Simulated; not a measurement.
Theory: DFT PBE, scalar-relativistic, plane waves, PAW. All cells share a 420 eV cutoff and Γ-centred k meshes spaced about 0.3 Å⁻¹ or finer (0.25 for metals, 2π included). Collinear spin in cells that started with moments and kept them past the coarse steps, no spin elsewhere.

Temperature and zero-point effects are left out. All come from trial cells, and lower structures may exist.

**Question.** Order these relaxed structures of RbMnF4 by energy, lowest first, with the energy over the lowest of them.
1.

```cif
data_structure
_symmetry_space_group_name_H-M 'P4/mmm'
_symmetry_Int_Tables_number 123
_cell_length_a 3.9664
_cell_length_b 3.9664
_cell_length_c 6.3877
_cell_angle_alpha 90.000
_cell_angle_beta 90.000
_cell_angle_gamma 90.000
_cell_volume 100.49
loop_
_atom_site_label
_atom_site_type_symbol
_atom_site_symmetry_multiplicity
_atom_site_Wyckoff_symbol
_atom_site_fract_x
_atom_site_fract_y
_atom_site_fract_z
_atom_site_occupancy
Rb1 Rb 1 d 0.50000 0.50000 0.50000 1
Mn1 Mn 1 a 0.00000 0.00000 0.00000 1
F1 F 2 f 0.50000 0.00000 0.00000 1
F2 F 2 g 0.00000 0.00000 0.29111 1
```

2.

```cif
data_structure
_symmetry_space_group_name_H-M 'Cmmm'
_symmetry_Int_Tables_number 65
_cell_length_a 8.0423
_cell_length_b 8.1736
_cell_length_c 3.3110
_cell_angle_alpha 90.000
_cell_angle_beta 90.000
_cell_angle_gamma 90.000
_cell_volume 217.64
loop_
_atom_site_label
_atom_site_type_symbol
_atom_site_symmetry_multiplicity
_atom_site_Wyckoff_symbol
_atom_site_fract_x
_atom_site_fract_y
_atom_site_fract_z
_atom_site_occupancy
Rb1 Rb 2 a 0.00000 0.00000 0.00000 1
Mn1 Mn 2 c 0.50000 0.00000 0.50000 1
F1 F 4 i 0.50000 0.84465 0.00000 1
F2 F 4 h 0.27494 0.00000 0.50000 1
```

**Answer.** 1 (0 meV/atom), 2 (74 meV/atom). Forms: 1 P4/mmm, moments up to 3.2 μB; 2 Rb and Mn ordered on rutile sites, Cmmm, moments up to 3.1 μB. Counting F atoms around Mn and Rb (those within 1.25 times the shortest such distance or 1.15 times the sum of covalent radii; a plus sign parts nearer from farther groups): cell 1 has Rb 8+8, Mn 6; cell 2 has Rb 6, Mn 2+4.

In such compounds of Mn a zero gap at this level may well be an artefact, since no Hubbard U is applied. The magnetic state reached may not be the lowest. With atoms moved at random, Cmmm (by 35 meV/atom) fell into a lower structure. Without a clear test, and held by symmetry: P4/mmm. The part of the Crystallography Open Database at hand lists RbMnF4 in space group No. 14, which no cell shown has. Some candidate types were left out of the draw beforehand, so a known form may be missing.

Time and hardware: 4 of the runs behind this (PBE cell relaxation; inputs of 6 atoms) needed 52 s to 8.5 min of wall time each, on one thread of Intel Xeon at 2.5 GHz (Skylake/Cascade Lake). Launch command: `dft run input.yaml --threads 1 --pin off --max-ram 2560MiB --backend cpu --events-out ev --progress --plain --runs-dir out`. The hosts were shared with other jobs. The program was a development build.
